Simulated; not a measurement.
The calculation used DFT PBE, scalar-relativistic, plane waves, PAW. All cells share a 420 eV cutoff and Γ-centred k meshes spaced at most about 0.3 Å⁻¹ (about 0.25 or finer for metals, 2π included). No spin polarisation.

Each guess is relaxed in cell and atoms at zero pressure, on a coarse mesh first where it starts far from rest and then on a converged one. The steps can't lower the symmetry of the start, but it can rise. Energies are static (0 K, no zero-point motion).

Two unrelaxed guesses for SnO₃:

A.

```
CELL_PARAMETERS angstrom
4.66427 0.00000 0.00000
0.00000 4.66427 0.00000
0.00000 0.00000 4.66427
ATOMIC_POSITIONS crystal
Sn 0.50000 0.50000 0.50000
Sn 0.00000 0.00000 0.00000
O 0.50000 0.25000 0.00000
O 0.50000 0.75000 0.00000
O 0.25000 0.00000 0.50000
O 0.75000 0.00000 0.50000
O 0.00000 0.50000 0.25000
O 0.00000 0.50000 0.75000
```

B.

```
CELL_PARAMETERS angstrom
4.91282 0.00000 0.00000
0.00000 4.91282 0.00000
0.00000 0.00000 4.91282
ATOMIC_POSITIONS crystal
Sn 0.50000 0.50000 0.50000
Sn 0.00000 0.00000 0.00000
O 0.18925 0.50000 0.50000
O 0.81075 0.50000 0.50000
O 0.50000 0.18925 0.50000
O 0.50000 0.81075 0.50000
O 0.50000 0.50000 0.18925
O 0.50000 0.50000 0.81075
```

Question: Which guess leads to the lower structure, and by how much?

Answer: A ends lower, by 0.68 eV/atom. A: Pm-3n at 12.7 Å³/atom → Pm-3n at 9.4 Å³/atom; B: Pm-3m at 14.8 Å³/atom → Pm-3m at 27.6 Å³/atom. Counting O atoms around Sn (those within 1.25 times the shortest such distance or 1.15 times the sum of covalent radii; the shortest distance is added where it is long for a bond; a slash parts the counts of unlike sites), the end of A has Sn 12 and the end of B has Sn 6/24 from 4.3 Å. The end of B holds O–O pairs (shortest 1.32 Å, as in superoxide); in the end of A the shortest O–O distance is 2.11 Å. End of A. Conventional cell: a = 4.219 Å. Sn is surrounded by 12 O at 2.36 Å; O has 2 O at 2.11 Å, 4 Sn at 2.36 Å and 8 O at 2.58 Å. End of B. Conventional cell: a = 6.043 Å. Around Sn on its first site lie 6 O at 2.36 Å; around Sn on its second site lie 24 O at 4.32 Å (long contacts); O is surrounded by 1 O at 1.32 Å, 1 Sn at 2.36 Å, 4 O at 3.34 Å, 1 Sn at 3.68 Å and 4 Sn at 4.32 Å.

Ends held by symmetry can be saddle points. Neither end is the lowest form computed: that has space group P6_3/mmc (No. 194) and lies 194 meV/atom below the better end. Some candidate types were left out of the draw beforehand, so a known form may be missing.
